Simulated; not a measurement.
The calculation used an electronic-structure code, DFT PBE, scalar-relativistic, plane waves, PAW, and for the lanthanide a 4f-in-core norm-conserving potential. All cells share a 630 eV cutoff and Γ-centred k meshes spaced at most about 0.3 Å⁻¹ (about 0.25 or finer for metals, 2π included). No spin polarisation.

These are static total energies at zero pressure.

Two relaxed structures of Dy3GaS2:

A.

```
CELL_PARAMETERS angstrom
3.78251 0.00000 0.00000
-1.89126 3.27575 0.00000
0.00000 0.00000 11.13645
ATOMIC_POSITIONS crystal
Dy 0.33333 0.66667 0.68202
Dy 0.33333 0.66667 0.31798
Dy 0.33333 0.66667 0.00000
Ga 0.66667 0.33333 0.50000
S 0.00000 0.00000 0.84092
S 0.00000 0.00000 0.15908
```

B.

```
CELL_PARAMETERS angstrom
3.86486 0.00000 0.00000
-1.93243 3.34707 0.00000
0.00000 0.00000 10.39651
ATOMIC_POSITIONS crystal
Dy 0.66667 0.33333 0.81437
Dy 0.33333 0.66667 0.18563
Dy 0.00000 0.00000 0.50000
Ga 0.00000 0.00000 0.00000
S 0.66667 0.33333 0.34430
S 0.33333 0.66667 0.65570
```

Question: Which would you expect to be lower, and how large is the difference?

Answer: B is lower, by 124 meV/atom. A has space group P-6m2 (No. 187), 23.0 Å³/atom and no gap on its mesh; B has space group P-3m1 (No. 164), 22.4 Å³/atom and no gap. Counting S atoms around Dy and Ga (those within 1.25 times the shortest such distance or 1.15 times the sum of covalent radii, 1.27 where that leaves under three; the shortest distance is added where it exceeds 1.18 times the sum of covalent radii; a slash parts the counts of unlike sites), A has Dy 3/6, Ga 6 from 4.4 Å and B has Dy 3/6, Ga 6 from 4.2 Å. In A, Dy on a site of symmetry 3m has 3 S at 2.81 Å, 3 Ga at 2.98 Å, 1 Dy at 3.54 Å, 6 Dy at 3.78 Å and 1 Dy at 4.05 Å; Ga has 6 Dy at 2.98 Å; around S lie 6 Dy at 2.81 Å; 1 more site not described. In B, around Dy on a site of symmetry 3m lie 3 S at 2.77 Å, 3 Ga at 2.95 Å and 9 Dy at 3.86–3.96 Å; around Ga lie 6 Dy at 2.95 Å; S has 6 Dy at 2.76–2.77 Å; 1 more site not described. Both come from invented guesses.

Cells relaxed within their symmetry can be saddle points.

The lanthanide is trivalent by construction, without f bands, f moments or other valences.
